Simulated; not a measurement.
# Thickness series of a W/AlN/W junction, part 4 of 7

How fast does the current through W/AlN/W fall with each added layer? Both electrodes are W bcc(001); the barrier is AlN zinc blende(001) (N and N faces). In the first transport cell, after relaxation, the nearest pair of electrode and barrier is W–N at 2.52 Å, at a slant, at the lower face and W–N at 2.52 Å, at a slant, at the upper one. All share a net of side 3.17 Å, which strains the lower electrode by +0.0 % and the barrier by +1.9 %, against typed lattice constants near PBE's. The first steps treat the bulk electrodes alone.

PBE DFT, plane waves, PAW files (the session's first sound run).

So far, transmission at the Fermi level (a spin, zone mean): step 4 (transmission over a wide range of energy) 7.3e-4.

### 5. Conductance, atomic planes in the barrier 5, gap between the electrodes 6.89 Å

Level of this step: PBE DFT, plane waves, PAW files; ballistic transmission by layer matching between semi-infinite leads.

System of this step: W/AlN/W. The cell holds 27 atoms: 22 W, 3 N and 2 Al. Its edges and angles: a = 3.170 Å, b = 3.170 Å, c = 52.596 Å, α = 90.0°, β = 90.0°, γ = 90.0°. Regions: left electrode, 11 atoms (11 W); barrier, 5 atoms (3 N and 2 Al); right electrode, 11 atoms (11 W). Vacuum lies along c.

The conductance needs T(E) within ten thermal energies of the Fermi level, on steps under 1.5 kT, and a finer mesh (26×26), since the current can rest on few wavevectors.

The input, input.yaml:

```yaml
crystal:
  lattice:
    - [3.17, 0.0, 0.0]
    - [0.0, 3.17, 0.0]
    - [0.0, 0.0, 52.5961895166]
  atoms:
    - { symbol: W, position: [0.0, 0.0, 0.1330894893] }
    - { symbol: W, position: [0.5, 0.5, 0.1634527395] }
    - { symbol: W, position: [0.0, 0.0, 0.1938159897] }
    - { symbol: W, position: [0.5, 0.5, 0.22417924] }
    - { symbol: W, position: [0.0, 0.0, 0.2545424902] }
    - { symbol: W, position: [0.5, 0.5, 0.2849057404] }
    - { symbol: W, position: [0.0, 0.0, 0.3152689907] }
    - { symbol: W, position: [0.5, 0.5, 0.3456322409] }
    - { symbol: W, position: [0.0, 0.0, 0.3759954912] }
    - { symbol: W, position: [0.5, 0.5, 0.4063587414] }
    - { symbol: W, position: [0.0, 0.0, 0.4345383976] }
    - { symbol: "N", position: [0.5, 0.5, 0.4564693752] }
    - { symbol: Al, position: [0.5, 0.0, 0.4791008742] }
    - { symbol: "N", position: [0.0, 0.0, 0.4999072549] }
    - { symbol: Al, position: [0.0, 0.5, 0.5208991261] }
    - { symbol: "N", position: [0.5, 0.5, 0.5435306232] }
    - { symbol: W, position: [0.0, 0.0, 0.5654616012] }
    - { symbol: W, position: [0.5, 0.5, 0.5936412586] }
    - { symbol: W, position: [0.0, 0.0, 0.6240045088] }
    - { symbol: W, position: [0.5, 0.5, 0.6543677591] }
    - { symbol: W, position: [0.0, 0.0, 0.6847310093] }
    - { symbol: W, position: [0.5, 0.5, 0.7150942596] }
    - { symbol: W, position: [0.0, 0.0, 0.7454575098] }
    - { symbol: W, position: [0.5, 0.5, 0.77582076] }
    - { symbol: W, position: [0.0, 0.0, 0.8061840103] }
    - { symbol: W, position: [0.5, 0.5, 0.8365472605] }
    - { symbol: W, position: [0.0, 0.0, 0.8669105107] }
kpoints:
  mp_grid: { grid: [8, 8, 1] }
scf:
  occupations: { method: fermi_dirac, width: 0.1 }
  max_iter: 150
hamiltonian:
  xc: pbe
output:
  transmission:
    kmesh: [26, 26]
    e_range: [-0.26, 0.27]
    de: 0.0375
    leads: [[4, 5], [21, 22]]
```

Launch:

```console
$ dft run input.yaml --threads 4 --pin off --max-ram 12288MiB --backend cpu --events-out ev --progress --plain --runs-dir out
```

Numbers of over 12 decimals in the logs are rounded to 6 here.

The log of the run:

```text
[...]
Crystal: 27 atoms, lattice volume = 528.534 Å³
Basis set: ecut = 420 eV, 10415 PW (Γ)
Bands: 198, of which v1, the nominal top of the filled ones, is band 165 counted from 1 (164 counted from 0)
Symmetry: 4 space group operations
[...]
k-points: 25 of 64
[...]
SCF iter   1: F=—  HF=-230688.135329 eV  |F-HF|=—  |Δ(HF+E_count)|=         —  Δρ=9.10e-3  dr2=1.92e1  ethr=1.77e-3  ⟨swp⟩=7.7  Hψ=22067  notcnv=0
[...]
SCF iter   9: F=-230687.867394 eV  HF=-230687.867394 eV  |F-HF|=3.43e-8  |Δ(HF+E_count)|=   2.50e-9  Δρ=2.35e-6  dr2=8.32e-8  ethr=3.04e-11  ⟨swp⟩=7.9  Hψ=18711  notcnv=0
SCF 1 converged in 9 iterations: F = -230687.867394 eV  dr2 = 8.32e-8
[...]
transmission: 922 of 9212 steps passed
transmission: 1843 of 9212 steps passed
[...]
transmission: 9212 of 9212 steps passed
SCF converged after 9 iterations
Free energy (F): -230687.867394 eV
[...]
Internal energy: -230687.343777 eV  (E = F + TS)
E sigma→0 (E₀):  -230687.605585 eV
Entropy (-TS):   -0.523616 eV (-19.393 meV/atom)
Fermi energy:    14.856685 eV
[...]
--- Band table (eV; the first three rows and the last of 25) ---
  k-point 0: bands = [... 161 lower, 14.3320, 14.3322, 14.5004, 14.6002, 14.6005, 14.6761, 14.6764, 14.6921, ... 29 higher]
  k-point 1: bands = [... 161 lower, 14.2849, 14.6729, 14.6852, 14.7476, 14.7519, 14.9278, 14.9546, 14.9685, ... 29 higher]
  k-point 2: bands = [... 161 lower, 14.4725, 14.5002, 14.5807, 14.7748, 14.8198, 15.1645, 15.1851, 15.2347, ... 29 higher]
  k-point 24: bands = [... 161 lower, 15.1733, 15.4440, 15.8040, 16.7798, 16.7798, 16.9345, 17.0213, 17.0213, ... 29 higher]
--- Transmission ---
  basis      : 89 plane waves across, 47 finite elements along
  points     : 196, standing for a mesh of 26 x 26
  filling    : by the input's occupations and mesh, since the crystals that have channels conduct as metals do. If one of these is a semiconductor, that mesh has misplaced its level
[...]
filled         : 32.0 meV under the level at which it is neutral
    channels       : 1.221893e0 a spin
    conductance    : 9.3472e14 S/m² at 300 K; may be off by some 0.0 % by where its bands' edges are placed, 5.5 % from the k-mesh, 1.9 % from the distance to neutral
    slowest decay  : 0.0342 /Å at (0.2692, 0.2692)
[...]
filled         : 37.6 meV under the level at which it is neutral
    channels       : 1.221893e0 a spin
[...]
slowest decay  : 0.0368 /Å at (0.2692, 0.2692)
  junction   : crystal 0 to crystal 1, 14.88 to 37.51 Å
    transmission   : 4.209331e-2 a spin
    conductance    : 3.2765e13 S/m² at 300 K (1.7076e13 on every other point, 3.2833e13 on every other energy)
    error estimate : 0.2 % from the energy spacing and 0.1 % from band edges of the leads and from resonances (wavevectors taken as independent; lower de), 55.2 % from the k-mesh, 97.2 % from the steps of its leads' Hamiltonians or their offsets (lay more layers), 12.1 % from the distance to neutral
    resistance     : 2.9448e-2 Ω µm² beyond half of each lead's own
```

The job ended after 4.7 min (4 threads of Intel Xeon Platinum 8559C (Emerald Rapids), shared host; peak memory 3.3 GiB; 14 min of CPU time).

Numbers from this step:

```yaml
free_energy: -230687.8674 eV
fermi_energy: 14.86 eV
transmission_at_the_fermi_level_a_spin_zone_mean: 0.04209
channels_of_the_lower_lead: 1.222
channels_of_the_upper_lead: 1.222
potential_step_in_the_lower_lead: 67.3 meV
ballistic_conductance_of_the_lower_lead: 9.35e14 S/m²
potential_step_in_the_upper_lead: 30.2 meV
ballistic_conductance_of_the_upper_lead: 9.30e14 S/m²
junction_conductance: 3.28e13 S/m²
error_estimates_by_source_in_the_log_s_order: 0.2, 0.1, 55.2, 97.2, 12.1 %
resistance_area_product_beyond_the_leads: 0.02945 Ω um²
```

One spin. Table of transmission, zone mean by energy, zero at the Fermi level:

```csv
energy (eV),"transmission, zone mean"
-0.260,0.0547
-0.223,0.0539
-0.185,0.0475
-0.147,0.0457
-0.110,0.0399
-0.072,0.0579
-0.035,0.0448
0.003,0.0421
0.040,0.0412
0.077,0.0262
0.115,0.0260
0.152,0.0291
0.190,0.0298
0.228,0.0331
0.265,0.0414
```

One spin. The open channels, zone mean by energy, zero at the Fermi level:

```csv
energy (eV),lower lead,upper lead
-0.260,1.11,1.10
-0.223,1.13,1.13
-0.185,1.13,1.16
-0.147,1.13,1.13
-0.110,1.12,1.12
-0.072,1.18,1.17
-0.035,1.17,1.17
0.003,1.22,1.22
0.040,1.22,1.22
0.077,1.29,1.29
0.115,1.31,1.31
0.152,1.31,1.30
0.190,1.35,1.33
0.228,1.43,1.43
0.265,1.51,1.5
```

Transmission over k1 and k2. At 0.0025 eV from the Fermi level; zeros and values more than six decades under the largest are shown at that floor.

log10 of the mean of each cell; the least values stand at a floor. Values, 12 rows by 16 columns:
```
-2.0 -2.0 -6.0 -6.0 -6.0 -6.0 -2.0 -2.0 -2.0 -1.9 -2.2 -6.0 -6.0 -6.0 -2.6 -1.8
-6.0 -6.0 -6.0 -6.0 -6.0 -6.0 -2.2 -2.0 -2.1 -2.0 -2.6 -6.0 -6.0 -6.0 -6.0 -6.0
-6.0 -6.0 -6.0 -6.0 -1.8 -0.5 -1.0 -1.9 -1.9 -1.6 -0.6 -0.8 -6.0 -6.0 -6.0 -6.0
-6.0 -6.0 -6.0 -1.1 -0.4 -0.8 -1.6 -2.5 -3.3 -2.1 -1.4 -0.5 -0.5 -6.0 -6.0 -6.0
-1.9 -2.0 -2.3 -1.1 -1.2 -1.5 -1.1 -0.9 -0.8 -1.0 -1.2 -1.8 -0.9 -1.8 -2.4 -1.9
-1.7 -2.1 -2.3 -1.7 -2.7 -2.9 -0.9 -0.6 -0.5 -0.6 -1.2 -3.2 -2.3 -1.8 -2.3 -1.9
-1.7 -2.1 -2.1 -1.7 -2.0 -2.1 -1.0 -0.7 -0.6 -0.8 -1.3 -2.5 -1.7 -1.8 -2.3 -1.9
-2.6 -2.3 -3.6 -0.9 -0.6 -1.3 -1.2 -1.3 -1.2 -1.4 -1.2 -1.1 -0.5 -2.2 -2.8 -2.3
-6.0 -6.0 -6.0 -6.0 -0.7 -0.5 -1.2 -2.4 -3.0 -1.9 -0.9 -0.4 -1.0 -6.0 -6.0 -6.0
-6.0 -6.0 -6.0 -6.0 -6.0 -1.1 -1.2 -1.8 -1.7 -1.6 -0.9 -1.9 -6.0 -6.0 -6.0 -6.0
-2.2 -2.7 -6.0 -6.0 -6.0 -6.0 -2.3 -2.2 -2.4 -2.2 -2.5 -6.0 -6.0 -6.0 -6.0 -2.3
-2.3 -1.9 -6.0 -6.0 -6.0 -6.0 -2.0 -1.7 -1.7 -1.7 -2.4 -6.0 -6.0 -6.0 -2.5 -1.9
```
Columns: k1 (b1) from -0.5 to 0.462; rows upwards: k2 (b2) from -0.5 to 0.462.

G = 3.3e13 S/m² (1/G = 0.0305 Ω µm²). The largest error estimate is 97 %, from the leads' potential steps. In the worse lead the potential repeats within 67 meV, which the program flags as too much for a lead, so G carries that doubt. By hand, Landauer's formula with T at one energy: G = (e²/h) ΣT / A = 3.874e-5 S × 0.0842 / 10.05 Å² = 3.2e13 S/m², with T summed over both spins. The printed value averages T over the Fermi window and is 1.0 times this.

### 6. Conductance, atomic planes in the barrier 7, gap between the electrodes 9.04 Å

System of this step: W/AlN/W. The cell holds 29 atoms: 22 W, 4 N and 3 Al. Its edges and angles: a = 3.170 Å, b = 3.170 Å, c = 54.747 Å, α = 90.0°, β = 90.0°, γ = 90.0°. Regions: left electrode, 11 atoms (11 W); barrier, 7 atoms (4 N and 3 Al); right electrode, 11 atoms (11 W). Vacuum lies along c.

Barrier layers are added or taken out in the middle, and the relaxed faces stay.

The input, input.yaml:

```yaml
crystal:
  lattice:
    - [3.17, 0.0, 0.0]
    - [0.0, 3.17, 0.0]
    - [0.0, 0.0, 54.7465749763]
  atoms:
    - { symbol: W, position: [0.0, 0.0, 0.12786188] }
    - { symbol: W, position: [0.5, 0.5, 0.157032495] }
    - { symbol: W, position: [0.0, 0.0, 0.1862031101] }
    - { symbol: W, position: [0.5, 0.5, 0.2153737251] }
    - { symbol: W, position: [0.0, 0.0, 0.2445443402] }
    - { symbol: W, position: [0.5, 0.5, 0.2737149552] }
    - { symbol: W, position: [0.0, 0.0, 0.3028855703] }
    - { symbol: W, position: [0.5, 0.5, 0.3320561853] }
    - { symbol: W, position: [0.0, 0.0, 0.3612268004] }
    - { symbol: W, position: [0.5, 0.5, 0.3903974154] }
    - { symbol: W, position: [0.0, 0.0, 0.4174702056] }
    - { symbol: "N", position: [0.5, 0.5, 0.4385397584] }
    - { symbol: Al, position: [0.5, 0.0, 0.460282317] }
    - { symbol: "N", position: [0.0, 0.0, 0.4802714459] }
    - { symbol: Al, position: [0.0, 0.5, 0.4999999992] }
    - { symbol: "N", position: [0.5, 0.5, 0.5197285541] }
    - { symbol: Al, position: [0.5, 0.0, 0.5397176833] }
    - { symbol: "N", position: [0.0, 0.0, 0.56146024] }
    - { symbol: W, position: [0.5, 0.5, 0.5825297932] }
    - { symbol: W, position: [0.0, 0.0, 0.6096025846] }
    - { symbol: W, position: [0.5, 0.5, 0.6387731996] }
    - { symbol: W, position: [0.0, 0.0, 0.6679438147] }
    - { symbol: W, position: [0.5, 0.5, 0.6971144297] }
    - { symbol: W, position: [0.0, 0.0, 0.7262850448] }
    - { symbol: W, position: [0.5, 0.5, 0.7554556598] }
    - { symbol: W, position: [0.0, 0.0, 0.7846262749] }
    - { symbol: W, position: [0.5, 0.5, 0.8137968899] }
    - { symbol: W, position: [0.0, 0.0, 0.842967505] }
    - { symbol: W, position: [0.5, 0.5, 0.87213812] }
kpoints:
  mp_grid: { grid: [8, 8, 1] }
scf:
  occupations: { method: fermi_dirac, width: 0.1 }
  max_iter: 150
hamiltonian:
  xc: pbe
output:
  transmission:
    kmesh: [26, 26]
    e_range: [-0.26, 0.27]
    de: 0.0375
    leads: [[4, 5], [23, 24]]
```

The log of the run:

```text
[...]
Crystal: 29 atoms, lattice volume = 550.143 Å³
Basis set: ecut = 420 eV, 10831 PW (Γ)
Bands: 203, of which v1, the nominal top of the filled ones, is band 169 counted from 1 (168 counted from 0)
Symmetry: 8 space group operations
[...]
k-points: 15 of 64
[...]
SCF iter   1: F=—  HF=-231612.264980 eV  |F-HF|=—  |Δ(HF+E_count)|=         —  Δρ=9.05e-3  dr2=1.85e1  ethr=1.77e-3  ⟨swp⟩=7.6  Hψ=13598  notcnv=0
[...]
SCF iter   9: F=-231612.013409 eV  HF=-231612.013409 eV  |F-HF|=4.61e-8  |Δ(HF+E_count)|=   1.51e-9  Δρ=2.27e-6  dr2=7.96e-8  ethr=2.97e-11  ⟨swp⟩=7.1  Hψ=10951  notcnv=0
SCF 1 converged in 9 iterations: F = -231612.013409 eV  dr2 = 7.96e-8
[...]
transmission: 961 of 9604 steps passed
transmission: 1921 of 9604 steps passed
[...]
transmission: 9604 of 9604 steps passed
SCF converged after 9 iterations
Free energy (F): -231612.013409 eV
[...]
Internal energy: -231611.490517 eV  (E = F + TS)
E sigma→0 (E₀):  -231611.751963 eV
Entropy (-TS):   -0.522892 eV (-18.031 meV/atom)
Fermi energy:    14.638108 eV
[...]
--- Band table (eV; the first three rows and the last of 15) ---
  k-point 0: bands = [... 165 lower, 14.0324, 14.1148, 14.1148, 14.3816, 14.3819, 14.4585, 14.4585, 14.4743, ... 30 higher]
  k-point 1: bands = [... 165 lower, 14.0671, 14.4557, 14.4677, 14.5300, 14.5331, 14.7103, 14.7370, 14.7577, ... 30 higher]
  k-point 2: bands = [... 165 lower, 14.2550, 14.2824, 14.3638, 14.5571, 14.6018, 14.9544, 14.9603, 15.0165, ... 30 higher]
  k-point 14: bands = [... 165 lower, 14.9560, 15.1341, 15.1341, 16.5611, 16.5611, 16.7319, 16.7319, 16.8027, ... 30 higher]
--- Transmission ---
  basis      : 89 plane waves across, 49 finite elements along
  points     : 196, standing for a mesh of 26 x 26
[...]
filled         : 32.4 meV under the level at which it is neutral
    channels       : 1.221893e0 a spin
[...]
slowest decay  : 0.0344 /Å at (0.2692, 0.2692)
[...]
filled         : 38.2 meV under the level at which it is neutral
    channels       : 1.221893e0 a spin
[...]
slowest decay  : 0.0370 /Å at (0.2692, 0.2692)
  junction   : crystal 0 to crystal 1, 14.88 to 39.66 Å
    transmission   : 9.924624e-3 a spin
[...]
resistance     : 1.2628e-1 Ω µm² beyond half of each lead's own
```

Elapsed: 3.6 min, on 4 threads; peak memory 2.9 GiB.

This step gave:

```yaml
free_energy: -231612.0134 eV
fermi_energy: 14.64 eV
transmission_at_the_fermi_level_a_spin_zone_mean: 0.009925
potential_step_in_the_lower_lead: 67 meV
potential_step_in_the_upper_lead: 29.9 meV
junction_conductance: 7.85e12 S/m²
error_estimates_by_source_in_the_log_s_order: 1.3, 0.1, 64.2, 167, 35.8 %
resistance_area_product_beyond_the_leads: 0.1263 Ω um²
```

One spin. Table of transmission, zone mean by energy, zero at the Fermi level:

```
energy (eV)  transmission, zone mean
     -0.260                  0.00525
     -0.223                  0.00472
     -0.185                  0.00503
     -0.147                   0.0165
     -0.110                   0.0106
     -0.072                   0.0142
     -0.035                   0.0159
      0.003                  0.00992
      0.040                  0.00420
      0.077                  0.00365
      0.115                  0.00362
      0.152                  0.00358
      0.190                  0.00393
      0.228                  0.00406
      0.265                  0.00533
```

One spin. Open channels, zone mean against energy, zero at the Fermi level:

```csv
energy (eV),lower lead,upper lead
-0.260,1.11,1.10
-0.223,1.13,1.13
-0.185,1.13,1.16
-0.147,1.13,1.13
-0.110,1.12,1.12
-0.072,1.18,1.17
-0.035,1.17,1.17
0.003,1.22,1.22
0.040,1.22,1.22
0.077,1.29,1.28
0.115,1.31,1.30
0.152,1.31,1.30
0.190,1.35,1.33
0.228,1.43,1.43
0.265,1.51,1.5
```

Transmission over k1 and k2. At 0.0025 eV from the Fermi level; zeros and values more than six decades under the largest are shown at that floor.

log10 of the mean of each cell; the least values stand at a floor. Values, 12 rows by 16 columns:
```
-1.3 -1.1 -6.7 -6.7 -6.7 -6.7 -3.5 -3.1 -3.1 -3.2 -4.2 -6.7 -6.7 -6.7 -1.7 -1.0
-6.7 -6.7 -6.7 -6.7 -6.7 -6.7 -1.9 -2.7 -2.7 -2.3 -2.0 -6.7 -6.7 -6.7 -6.7 -6.7
-6.7 -6.7 -6.7 -6.7 -2.7 -1.5 -1.4 -2.2 -2.4 -1.8 -1.4 -1.7 -6.7 -6.7 -6.7 -6.7
-6.7 -6.7 -6.7 -2.2 -1.4 -1.7 -2.4 -3.1 -4.0 -2.7 -2.3 -1.5 -1.5 -6.7 -6.7 -6.7
-3.1 -3.6 -3.2 -1.3 -2.1 -2.4 -2.1 -1.6 -1.4 -1.8 -2.3 -2.5 -1.7 -1.5 -3.6 -3.3
-2.7 -3.2 -3.4 -2.1 -3.0 -3.5 -1.5 -1.3 -1.5 -1.3 -1.9 -3.6 -2.6 -2.2 -3.5 -3.1
-2.7 -3.3 -3.0 -1.9 -2.4 -2.9 -1.8 -1.4 -1.3 -1.5 -2.1 -2.9 -2.1 -2.0 -3.3 -3.1
-4.2 -4.5 -5.1 -1.4 -1.6 -2.3 -2.3 -2.1 -1.9 -2.3 -2.2 -2.0 -1.5 -1.5 -5.0 -4.1
-6.7 -6.7 -6.7 -6.7 -1.6 -1.4 -2.2 -2.6 -3.7 -2.3 -1.9 -1.3 -2.0 -6.7 -6.7 -6.7
-6.7 -6.7 -6.7 -6.7 -6.7 -2.1 -1.4 -2.2 -2.3 -1.8 -1.4 -2.9 -6.7 -6.7 -6.7 -6.7
-1.4 -1.7 -6.7 -6.7 -6.7 -6.7 -3.8 -3.3 -3.5 -3.3 -5.0 -6.7 -6.7 -6.7 -6.7 -1.3
-1.9 -1.1 -6.7 -6.7 -6.7 -6.7 -3.3 -2.7 -2.8 -2.8 -4.1 -6.7 -6.7 -6.7 -1.6 -1.2
```
Columns: k1 (b1) from -0.5 to 0.462; rows upwards: k2 (b2) from -0.5 to 0.462.

G = 7.9e12 S/m² (1/G = 0.127 Ω µm²), 0.24 times the step before of this kind. The largest error estimate is 167 %, from the leads' potential steps. In the worse lead the potential repeats within 67 meV, which the program flags as too much for a lead, so G carries that doubt.

### 7. Conductance on a fine mesh, 31 atoms

System of this step: W/AlN/W. The cell holds 31 atoms: 22 W, 5 N and 4 Al. Cell: a = 3.170 Å, b = 3.170 Å, c = 56.897 Å, α = 90.0°, β = 90.0°, γ = 90.0°. Regions: left electrode, 11 atoms (11 W); barrier, 9 atoms (5 N and 4 Al); right electrode, 11 atoms (11 W). Vacuum lies along c.

Barrier layers are added or taken out in the middle, and the relaxed faces stay.

The input, input.yaml:

```yaml
crystal:
  lattice:
    - [3.17, 0.0, 0.0]
    - [0.0, 3.17, 0.0]
    - [0.0, 0.0, 56.896960436]
  atoms:
    - { symbol: W, position: [0.0, 0.0, 0.1230294193] }
    - { symbol: W, position: [0.5, 0.5, 0.1510975489] }
    - { symbol: W, position: [0.0, 0.0, 0.1791656786] }
    - { symbol: W, position: [0.5, 0.5, 0.2072338083] }
    - { symbol: W, position: [0.0, 0.0, 0.235301938] }
    - { symbol: W, position: [0.5, 0.5, 0.2633700676] }
    - { symbol: W, position: [0.0, 0.0, 0.2914381973] }
    - { symbol: W, position: [0.5, 0.5, 0.319506327] }
    - { symbol: W, position: [0.0, 0.0, 0.3475744567] }
    - { symbol: W, position: [0.5, 0.5, 0.3756425864] }
    - { symbol: W, position: [0.0, 0.0, 0.4016921772] }
    - { symbol: "N", position: [0.5, 0.5, 0.4219654193] }
    - { symbol: Al, position: [0.5, 0.0, 0.4428862313] }
    - { symbol: "N", position: [0.0, 0.0, 0.4621198834] }
    - { symbol: Al, position: [0.0, 0.5, 0.4811028082] }
    - { symbol: "N", position: [0.5, 0.5, 0.499999999] }
    - { symbol: Al, position: [0.5, 0.0, 0.5188971902] }
    - { symbol: "N", position: [0.0, 0.0, 0.5378801166] }
    - { symbol: Al, position: [0.0, 0.5, 0.557113769] }
    - { symbol: "N", position: [0.5, 0.5, 0.5780345792] }
    - { symbol: W, position: [0.0, 0.0, 0.5983078217] }
    - { symbol: W, position: [0.5, 0.5, 0.6243574136] }
    - { symbol: W, position: [0.0, 0.0, 0.6524255433] }
    - { symbol: W, position: [0.5, 0.5, 0.680493673] }
    - { symbol: W, position: [0.0, 0.0, 0.7085618027] }
    - { symbol: W, position: [0.5, 0.5, 0.7366299324] }
    - { symbol: W, position: [0.0, 0.0, 0.764698062] }
    - { symbol: W, position: [0.5, 0.5, 0.7927661917] }
    - { symbol: W, position: [0.0, 0.0, 0.8208343214] }
    - { symbol: W, position: [0.5, 0.5, 0.8489024511] }
    - { symbol: W, position: [0.0, 0.0, 0.8769705807] }
kpoints:
  mp_grid: { grid: [8, 8, 1] }
scf:
  occupations: { method: fermi_dirac, width: 0.1 }
  max_iter: 150
hamiltonian:
  xc: pbe
output:
  transmission:
    kmesh: [26, 26]
    e_range: [-0.26, 0.27]
    de: 0.0375
    leads: [[4, 5], [25, 26]]
```

The log of the run:

```text
[...]
Crystal: 31 atoms, lattice volume = 571.752 Å³
Basis set: ecut = 420 eV, 11247 PW (Γ)
Bands: 207, of which v1, the nominal top of the filled ones, is band 173 counted from 1 (172 counted from 0)
Symmetry: 8 space group operations
[...]
k-points: 15 of 64
[...]
channels       : 1.221893e0 a spin
[...]
slowest decay  : 0.0343 /Å at (0.2692, 0.2692)
[...]
filled         : 37.9 meV under the level at which it is neutral
    channels       : 1.221893e0 a spin
[...]
slowest decay  : 0.0369 /Å at (0.2692, 0.2692)
  junction   : crystal 0 to crystal 1, 14.88 to 41.81 Å
    transmission   : 6.084555e-3 a spin
[...]
resistance     : 2.0098e-1 Ω µm² beyond half of each lead's own
[key lines of the parts left out:]
SCF converged after 10 iterations
Free energy (F): -232536.200735 eV
Fermi energy:    14.442283 eV
```

The job ended after 5.2 min (4 threads; peak memory 3 GiB; 14 min of CPU time).

G = 4.9e12 S/m² (1/G = 0.202 Ω µm²), 0.63 times the step before of this kind, a change inside the error estimates. The largest error estimate is 148 %, from the leads' potential steps. In the worse lead the potential repeats within 67 meV, which the program flags as too much for a lead, so G carries that doubt.

(Continued in part 5 of 7.)

[Logs are printed without paths, hosts, clocks, repeated set-up lines and the standing remarks that a program may print on its own settings, such as how far it seeks lower states.]

[Hosts, paths, dates, database ids (printed as entryN), source tags and the programs' standing remarks are cut or masked in the printed files.]
